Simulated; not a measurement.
BeI2 (3R-MoS2 type), relaxed with r2SCAN+rVV10, was run in a plane-wave code under altered settings. All numbers are computed, without spin polarisation but where a row says otherwise.

```
Be I
1.0
     1.89237    1.09256    7.00322
    -1.89237    1.09256    7.00322
     0.00000   -2.18513    7.00322
Be I
1 2
Direct
  0.00001 0.00001 0.00001
  0.41411 0.41411 0.41411
  0.25255 0.25255 0.25255
```

The base run's other keys:
```yaml
kpoints:
  mp_grid: { grid: [4, 4, 4] }
hamiltonian:
  xc: hse06
scf:
  occupations: { method: fixed }
  n_extra_bands: 4
```

It takes 17 iterations with 1709 plane waves at 420 eV and 13 k points, and leaves a mean stress of +0.39 GPa. The gap over this mesh is 2.093 eV. It ran on 4 threads of Arm Neoverse V2, on a shared host.

Outcomes, with energy and stress as changes against the base:
```csv
setting,outcome,ΔF (meV/atom),Δ mean stress (GPa),gap on the mesh (eV),iterations,wall time
"PBE hybrid, exx coeff 0.3, omega 0.2078 1/Å",converged,–,-0.1,2.244,19,20 s
"PBE hybrid, exx coeff 0.2, omega 0.2078 1/Å",converged,–,+0.1,1.945,15,17 s
hamiltonian.xc: r2scan50 (cutoff then 500 eV),converged,–,-0.4,4.329,22,34 s
```
A dash marks a value that wasn't obtained or can't be compared. Stress is positive in compression. The base took 21 s.

- PBE hybrid, exx coeff 0.3, omega 0.2078 1/Å. That is 30 % exact exchange, screened with ω = 0.2078 1/Å, against HSE06's 25 % screened at 0.208 1/Å. The mean stress moves by -0.1 GPa and the gap on the mesh by +0.151 eV (to 2.244). Totals of different functionals aren't comparable.
- PBE hybrid, exx coeff 0.2, omega 0.2078 1/Å. That is 20 % exact exchange, screened with ω = 0.2078 1/Å, against HSE06's 25 % screened at 0.208 1/Å. The mean stress moves by +0.1 GPa and the gap on the mesh by -0.148 eV (to 1.945). Totals of different functionals aren't comparable.
- hamiltonian.xc: r2scan50. The cutoff follows the functional, from 420 to 500 eV. The mean stress moves by -0.4 GPa and the gap on the mesh by +2.235 eV (to 4.329). It's another functional on the same cell, so totals aren't comparable.

Spin-orbit coupling is left out, which matters wherever the heavy atoms make up the band edges.

The program warns that its thresholds are loose for a hybrid's stress.
